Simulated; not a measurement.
## PdTe (zincblende structure)

The computed numbers are results of r²SCAN, scalar-relativistic (collinear spin) in a plane-wave PAW code at 500 eV, 10×10×10 k-mesh, Gaussian smearing of 0.05 eV. The datasets are the program's generated set soft_2.

```
Pd Te
1.0
     0.00000    2.99853    2.99853
     2.99853    0.00000    2.99853
     2.99853    2.99853    0.00000
Pd Te
1 1
Direct
  0.00000 0.00000 0.00000
  0.25000 0.25000 0.25000
```

The start was a prototype's sites filled with these elements. The Crystallography Open Database lists the compound in space group P63/mmc, so this is a trial structure.

Magnetic state: non-magnetic, site spin moments none.

**Question.** Which orbitals carry the states at the Fermi level, and how many states are there?

**Answer.** Within 0.1 eV of it: Te 5p 61 %, Pd 4d 37 % (shares among the projected shells; no valence p shell of Pd is among them). The density of states at the Fermi level is about 1.6 states/eV per cell, averaged over 0.3 eV.

Density of states (tetrahedra, averaged over 0.3 eV; states/eV per cell of 2 atoms; energy in eV from the Fermi level; projections on Löwdin-orthogonalised atomic orbitals, summed over sites):

```tsv
E	total	Te 5p	Pd 4d up	Pd 4d down	Te 5s	Pd 4s
-5.50	0.0	0.0	0.0	0.0	0.0	0.0
-5.20	1.3	0.8	0.2	0.2	0.0	0.0
-4.90	4.8	3.0	0.9	0.9	0.0	0.0
-4.60	3.1	1.2	0.9	0.9	0.0	0.0
-4.30	6.9	2.8	2.0	2.0	0.0	0.0
-4.00	3.3	1.4	0.9	0.9	0.0	0.0
-3.70	0.6	0.3	0.2	0.2	0.0	0.0
-3.40	0.0	0.0	0.0	0.0	0.0	0.0
-3.10	2.9	0.0	1.4	1.4	0.0	0.0
-2.80	10.3	0.2	5.0	5.0	0.0	0.0
-2.50	0.6	0.0	0.2	0.2	0.0	0.0
-2.20	2.5	0.3	1.0	1.0	0.2	0.0
-1.90	1.3	0.3	0.4	0.4	0.1	0.0
-1.60	1.2	0.4	0.3	0.3	0.1	0.0
-1.30	1.5	0.7	0.4	0.4	0.0	0.0
-1.00	1.5	0.7	0.3	0.3	0.0	0.0
-0.70	1.8	0.9	0.4	0.4	0.0	0.0
-0.40	1.7	1.0	0.3	0.3	0.0	0.0
-0.10	1.7	1.0	0.3	0.3	0.0	0.0
0.20	1.5	0.9	0.3	0.3	0.0	0.0
0.50	1.5	0.9	0.2	0.2	0.0	0.0
0.80	1.2	0.8	0.2	0.2	0.0	0.0
1.10	0.8	0.5	0.1	0.1	0.0	0.0
1.40	0.6	0.4	0.1	0.1	0.0	0.0
1.70	0.4	0.3	0.1	0.1	0.0	0.0
2.00	0.2	0.2	0.0	0.0	0.0	0.0
2.30	0.0	0.0	0.0	0.0	0.0	0.0
2.60	0.0	0.0	0.0	0.0	0.0	0.0
2.90	0.0	0.0	0.0	0.0	0.0	0.0
3.20	0.0	0.0	0.0	0.0	0.0	0.0
3.50	0.0	0.0	0.0	0.0	0.0	0.0
3.80	0.0	0.0	0.0	0.0	0.0	0.0
4.10	0.0	0.0	0.0	0.0	0.0	0.0
4.40	0.4	0.0	0.0	0.0	0.0	0.0
4.70	1.0	0.0	0.0	0.0	0.0	0.0
5.00	1.6	0.0	0.0	0.0	0.0	0.0
5.30	1.8	0.0	0.0	0.0	0.0	0.0
5.60	1.5	0.0	0.0	0.0	0.0	0.0
5.90	1.2	0.0	0.0	0.0	0.0	0.0
```

These numbers lack spin–orbit coupling.

Time and hardware: the run behind this (2 atoms in its input, 2 SCF iterations) took 55 s of wall time on 2 threads of Arm Neoverse V2, with a peak memory of 0.56 GiB. The command was `dft run input.yaml --threads 2 --pin off --max-ram 2662MiB --backend cpu --events-out ev --progress --plain --runs-dir out`. The host was shared with other jobs. The program was a development build.
